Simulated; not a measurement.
# Two self-consistent states of LaRuO3, perovskite type

Aim: solve LaRuO3, perovskite type (a borrowed structure type, volume estimated) from each of its saved states, at one geometry and mesh, and see which is lowest and how they differ.

All numbers below are computed with an electronic-structure code (DFT, PBE, with U_eff = 2.93 eV on Ru d, plane waves, PAW).

### 1 The system as given

It takes space group Pm-3m (No. 221, cubic). The conventional cell has a = 4.153 Å, b = 4.153 Å, c = 4.153 Å, α = 90.00°, β = 90.00°, γ = 90.00°. Ru (site symmetry m-3m) is surrounded by 6 O at 2.08 Å. O (site symmetry 4/mmm) is surrounded by 2 Ru at 2.08 Å and 4 La at 2.94 Å. Around La (site symmetry m-3m) lie 12 O at 2.94 Å.

Symmetry-reduced, conventional setting; the input below types the cell that was run:

```cif
data_structure
_symmetry_space_group_name_H-M 'Pm-3m'
_symmetry_Int_Tables_number 221
_cell_length_a 4.1527
_cell_length_b 4.1527
_cell_length_c 4.1527
_cell_angle_alpha 90.000
_cell_angle_beta 90.000
_cell_angle_gamma 90.000
_cell_volume 71.61
loop_
_atom_site_label
_atom_site_type_symbol
_atom_site_symmetry_multiplicity
_atom_site_Wyckoff_symbol
_atom_site_fract_x
_atom_site_fract_y
_atom_site_fract_z
_atom_site_occupancy
Ru1 Ru 1 a 0.00000 0.00000 0.00000 1
O1 O 3 d 0.50000 0.00000 0.00000 1
La1 La 1 b 0.50000 0.50000 0.50000 1
```

The states: A, Ru1 up, Ru2 up (collinear spin); B, Ru1 up, Ru2 down (collinear spin). Each run reads its own saved solution as saved_state.

### 2 Run from state A

input.yaml

```yaml
crystal:
  lattice:
    - [0.0, 4.15273223, 4.15273223]
    - [4.15273223, 0.0, 4.15273223]
    - [4.15273223, 4.15273223, 0.0]
  symmetry: { detect: false, time_reversal: true }
  atoms:
    - { symbol: Ru, position: [0.0, 0.0, 0.0], spin: 5.0 }
    - { symbol: Ru, position: [0.5, 0.5, 0.5], spin: 5.0 }
    - { symbol: O, position: [0.75, 0.25, 0.25] }
    - { symbol: O, position: [0.25, 0.75, 0.75] }
    - { symbol: O, position: [0.25, 0.75, 0.25] }
    - { symbol: O, position: [0.75, 0.25, 0.75] }
    - { symbol: O, position: [0.25, 0.25, 0.75] }
    - { symbol: O, position: [0.75, 0.75, 0.25] }
    - { symbol: La, position: [0.25, 0.25, 0.25] }
    - { symbol: La, position: [0.75, 0.75, 0.75] }
kpoints:
  mp_grid: { grid: [5, 5, 5], shift: [0, 0, 0] }
  band_path:
    path:
      - [0.0, 0.0, 0.0]
      - [0.5, 0.0, 0.5]
      - [0.5, 0.5, 1.0]
      - [0.0, 0.0, 0.0]
      - [1.0, 1.0, 1.0]
      - [0.5, 0.0, 0.5]
      - [1.0, 1.0, 1.0]
      - [0.5, 0.5, 1.0]
    npoints: 8
magnetization:
  spin_polarized: true
scf:
  occupations: { method: fermi_dirac, width: 0.0104 }
  lower_state_search: "off"
  max_iter: 200
hamiltonian:
  pseudopotentials: { kind: paw }
  xc: pbe
  hubbard:
    projectors: all-electron-ortho-atomic
    sites: [{ species: Ru, l: d, u_eff: 2.93 }]
basis:
  ecutwfc: 420
  fft_grid_basis: typed
output:
  forces: true
  stress: true
  eigenvalues: true
  bader: true
  populations: true
  elf: true
  write_potential: true
  volumetric_format: npy
  dos:
    e_range: [-12, 8]
    de: 0.05
    projected: { site_lists: { La: [La], O: [O], Ru: [Ru] } }
checkpoint:
  read: saved_state
```

Output, shortened:

```text
Warning: checkpoint.read: basis.xc_grid differs: saved 1, current 2 (points along each axis for each point of the dense box; where the key is left out runs that use forces, runs that use the stress, dielectric runs by a finite field, finite-displacement phonons, runs of [...]
Warning: RAYON_NUM_THREADS=2 ignored (pool sized by the plan → 2); use --threads N
Ru: projections on atomic orbitals take those of the free atom [Ar 3d10] 4s2 4p6 4d7 5s1, of charge +0.00 (hamiltonian.pseudopotentials.projection_atoms); the dataset's partial waves leave at most 8.1e-6 of an orbital's norm unspanned inside its sphere
O: projections on atomic orbitals take those of the free atom [He] 2s2 2p4, of charge +0.00 (hamiltonian.pseudopotentials.projection_atoms); the dataset's partial waves leave at most 1.9e-8 of an orbital's norm unspanned inside its sphere
La: projections on atomic orbitals take those of the free atom [Kr 4d10] 4f0 5s2 5p6 5d1 6s2, of charge +0.00 (hamiltonian.pseudopotentials.projection_atoms); the dataset's partial waves leave at most 1.9e-5 of an orbital's norm unspanned inside its sphere
[...]
Pseudopotentials: kind: paw
Pseudopotential: Ru, paw, valence charge 16, recommended cutoff 420 eV (normal), Ru.paw
Pseudopotential: O, paw, valence charge 6, recommended cutoff 420 eV (normal), O.paw
Pseudopotential: La, paw, valence charge 11, recommended cutoff 420 eV (normal), La.paw
Functional definition: PBE
[...]
Crystal: 10 atoms, lattice volume = 143.229 Å³
[...]
  atom   1  Ru     0.00000017     0.00000006    -0.00000005
  atom   2  Ru    -0.00000021     0.00000006     0.00000030
  atom   3  O     -0.02369051     0.08250473     0.08866523
  atom   4  O      0.02369053    -0.08250478    -0.08866533
  atom   5  O      0.09958119     0.45036696     0.02312459
  atom   6  O     -0.09958126    -0.45036697    -0.02312458
  atom   7  O      0.10307784    -0.01372240    -0.42766016
  atom   8  O     -0.10307772     0.01372240     0.42766009
[...]
--- Stress (GPa, compression-positive) ---
      -16.179994       0.447800      -0.456274
        0.447796     -15.696316       0.418830
       -0.456280       0.418820     -15.744586
  P = ⅓ Tr σ = -15.8736 GPa (-158.736 kbar)
--- Band table (eV; the first three rows and the last of 126) ---
[...]
Occupation matrices written to <dir>
--- Löwdin populations: 10 sites ---
  site symbol       q [e]    m [muB]
     0     Ru     14.8725     0.8049
     1     Ru     14.8725     0.8048
     2      O      6.7010     0.0588
     3      O      6.7010     0.0588
     4      O      6.7007     0.0572
     5      O      6.7007     0.0572
     6      O      6.7007     0.0574
     7      O      6.7007     0.0574
     8     La      9.8687     0.0142
     9     La      9.8687     0.0142
  spilling = 0.003473 (of n_electrons = 90.000000)
--- Bader charges: 10 sites ---
  site symbol  charge [e]  shift [e]    m [muB]
     0     Ru      1.4781     0.0020     0.8118
     1     Ru      1.4781     0.0020     0.8117
     2      O     -1.1949     0.0007     0.0621
     3      O     -1.1949     0.0007     0.0621
     4      O     -1.1938     0.0007     0.0599
     5      O     -1.1938     0.0007     0.0599
     6      O     -1.1939     0.0007     0.0601
     7      O     -1.1939     0.0007     0.0601
     8     La      2.1045     0.0000     0.0062
     9     La      2.1044     0.0000     0.0062
  estimated error of the sums over rays = 6.4e-4 e
```

Wall time 4.8 min (2 threads of an Arm CPU, shared host); peak memory 1.5 GiB.

### 3 What state A looks like

States per cell by energy window, from dos.tsv and pdos.tsv (tetrahedra; eV from the Fermi level):

| from | to | total | up | down | La d | O p | Ru d |
| --- | --- | --- | --- | --- | --- | --- | --- |
| -7.0 | -6.0 | 8.23 | 5.06 | 3.19 | 0.26 | 4.77 | 2.71 |
| -6.0 | -5.0 | 9.98 | 4.84 | 5.13 | 0.54 | 6.09 | 2.96 |
| -5.0 | -4.0 | 4.91 | 2.01 | 2.89 | 0.25 | 3.42 | 1.01 |
| -4.0 | -3.0 | 9.43 | 4.72 | 4.72 | 0.54 | 7.82 | 0.62 |
| -3.0 | -2.0 | 5.05 | 2.78 | 2.28 | 0.20 | 3.98 | 0.70 |
| -2.0 | -1.0 | 5.65 | 3.66 | 1.99 | 0.26 | 2.23 | 2.97 |
| -1.0 | 0.0 | 2.72 | 0.93 | 1.79 | 0.13 | 0.98 | 1.50 |
| 0.0 | 1.0 | 4.37 | 1.67 | 2.70 | 0.20 | 0.40 | 1.98 |

On the mesh the valence top lies at -0.10 eV and the conduction bottom at 0.12 eV on this scale. The bands computed are complete only to about 1.2 eV above the Fermi level.

By element, from the tables in the log (a charge is positive for electrons lost): Löwdin charges also hold the electrons that the projection spills.

| element | atoms | Bader charge (e) | Bader volume (Å³) | Löwdin charge (e) | Bader moment, size (μB) |
| --- | --- | --- | --- | --- | --- |
| Ru | 2 | +1.48 | 12.0 | +1.13 | 0.81 |
| O | 6 | -1.19 | 12.9 | -0.70 | 0.06 |
| La | 2 | +2.10 | 20.9 | +1.13 | 0.01 |

The Löwdin projection spills 0.3 % of the electrons and depends on the orbitals chosen; where it disagrees with Bader's partition, neither is an observable.

Occupation eigenvalues of the Hubbard shells:

| atom | shell | spin | eigenvalues |
| --- | --- | --- | --- |
| Ru1 | d | up | 0.34 0.35 0.98 0.98 0.99 |
| Ru1 | d | down | 0.27 0.32 0.33 0.94 0.97 |
| Ru2 | d | up | 0.34 0.35 0.98 0.98 0.99 |
| Ru2 | d | down | 0.27 0.32 0.33 0.94 0.97 |

The main site moments: Ru1 up, Ru2 up.

### 4 State B: the run

input.yaml: that of step 2 with these lines changed.

```diff
@@ -8,3 +8,3 @@
     - { symbol: Ru, position: [0.0, 0.0, 0.0], spin: 5.0 }
-    - { symbol: Ru, position: [0.5, 0.5, 0.5], spin: 5.0 }
+    - { symbol: Ru, position: [0.5, 0.5, 0.5], spin: -5.0 }
     - { symbol: O, position: [0.75, 0.25, 0.25] }
@@ -19,13 +19,2 @@
   mp_grid: { grid: [5, 5, 5], shift: [0, 0, 0] }
-  band_path:
-    path:
-      - [0.0, 0.0, 0.0]
-      - [0.5, 0.0, 0.5]
-      - [0.5, 0.5, 1.0]
-      - [0.0, 0.0, 0.0]
-      - [1.0, 1.0, 1.0]
-      - [0.5, 0.0, 0.5]
-      - [1.0, 1.0, 1.0]
-      - [0.5, 0.5, 1.0]
-    npoints: 8
 magnetization:
```

Output, shortened:

```text
Warning: checkpoint.read: basis.xc_grid differs: saved 1, current 2 (points along each axis for each point of the dense box; where the key is left out runs that use forces, runs that use the stress, dielectric runs by a finite field, finite-displacement phonons, runs of [...]
Warning: RAYON_NUM_THREADS=2 ignored (pool sized by the plan → 2); use --threads N
Ru: projections on atomic orbitals take those of the free atom [Ar 3d10] 4s2 4p6 4d7 5s1, of charge +0.00 (hamiltonian.pseudopotentials.projection_atoms); the dataset's partial waves leave at most 8.1e-6 of an orbital's norm unspanned inside its sphere
O: projections on atomic orbitals take those of the free atom [He] 2s2 2p4, of charge +0.00 (hamiltonian.pseudopotentials.projection_atoms); the dataset's partial waves leave at most 1.9e-8 of an orbital's norm unspanned inside its sphere
[...]
  P = ⅓ Tr σ = -15.6935 GPa (-156.935 kbar)
--- Band table (eV; the first three rows and the last of 126) ---
[...]
Occupation matrices written to <dir>
--- Löwdin populations: 10 sites ---
  site symbol       q [e]    m [muB]
     0     Ru     14.8664     0.7821
     1     Ru     14.8664    -0.7821
     2      O      6.7041    -0.0001
     3      O      6.7041    -0.0001
     4      O      6.7014    -0.0003
     5      O      6.7014    -0.0003
     6      O      6.7014     0.0004
     7      O      6.7014     0.0004
     8     La      9.8700     0.0000
     9     La      9.8700     0.0000
  spilling = 0.003483 (of n_electrons = 90.000000)
--- Bader charges: 10 sites ---
  site symbol  charge [e]  shift [e]    m [muB]
     0     Ru      1.4816     0.0020     0.7711
     1     Ru      1.4816     0.0020    -0.7711
     2      O     -1.1961     0.0007    -0.0001
     3      O     -1.1961     0.0007    -0.0001
     4      O     -1.1948     0.0007    -0.0003
     5      O     -1.1947     0.0007    -0.0003
     6      O     -1.1948     0.0007     0.0004
     7      O     -1.1947     0.0007     0.0004
     8     La      2.1040     0.0000     0.0000
     9     La      2.1040     0.0000     0.0000
  estimated error of the sums over rays = 6.4e-4 e
```

Run time: 5.5 min. Hardware: 2 threads of an Arm CPU, shared host; peak memory 1.2 GiB.

### 5 What state B looks like

Counts of states in windows (eV from the Fermi level; tetrahedra), total and projected:

| from | to | total | up | down | La d | O p | Ru d |
| --- | --- | --- | --- | --- | --- | --- | --- |
| -7.0 | -6.0 | 8.46 | 4.22 | 4.22 | 0.26 | 4.89 | 2.78 |
| -6.0 | -5.0 | 10.12 | 5.06 | 5.06 | 0.56 | 6.23 | 2.97 |
| -5.0 | -4.0 | 4.54 | 2.27 | 2.27 | 0.24 | 3.20 | 0.88 |
| -4.0 | -3.0 | 9.86 | 4.93 | 4.93 | 0.55 | 8.06 | 0.77 |
| -3.0 | -2.0 | 5.18 | 2.59 | 2.59 | 0.20 | 3.91 | 0.90 |
| -2.0 | -1.0 | 4.53 | 2.27 | 2.27 | 0.19 | 1.84 | 2.34 |
| -1.0 | 0.0 | 3.32 | 1.65 | 1.65 | 0.17 | 1.18 | 1.82 |

On the mesh the valence top lies at -0.28 eV and the conduction bottom at 0.30 eV on this scale. The bands computed are complete only to about 1.2 eV above the Fermi level.

Gathered by element (positive charge: electrons given up): Löwdin charges also hold the electrons that the projection spills.

| element | atoms | Bader charge (e) | Bader volume (Å³) | Löwdin charge (e) | Bader moment, size (μB) |
| --- | --- | --- | --- | --- | --- |
| Ru | 2 | +1.48 | 12.0 | +1.13 | 0.77 |
| O | 6 | -1.20 to -1.19 | 12.9 | -0.70 | 0.00 |
| La | 2 | +2.10 | 20.9 | +1.13 | 0.00 |

The Löwdin projection spills 0.3 % of the electrons and depends on the orbitals chosen; where it disagrees with Bader's partition, neither is an observable.

Eigenvalues of the corrected shells' occupation matrices:

| atom | shell | spin | eigenvalues |
| --- | --- | --- | --- |
| Ru1 | d | up | 0.35 0.35 0.96 0.98 0.98 |
| Ru1 | d | down | 0.25 0.32 0.32 0.98 0.98 |
| Ru2 | d | up | 0.25 0.32 0.32 0.98 0.98 |
| Ru2 | d | down | 0.35 0.35 0.96 0.98 0.98 |

The main site moments: Ru1 up, Ru2 down.

### 6 Comparison

| state | free energy (meV/atom) | largest site moment (μB) | size of the net moment (μB/cell) | gap (eV) | pressure (GPa) | largest force (eV/Å) | SCF cycles |
| --- | --- | --- | --- | --- | --- | --- | --- |
| A | 0.0 | 0.63 | 2.00 | 0.22 | -15.9 | 0.46 | 19 |
| B | 2.1 | 0.59 | 0.00 | 0.58 | -15.7 | 0.17 | 23 |

State A lies lowest, 2.1 meV per atom under state B. Gaps that take in a band path and gaps read on the mesh alone aren't sampled alike. Every run converged, so convergence alone does not show that a state is the lowest.
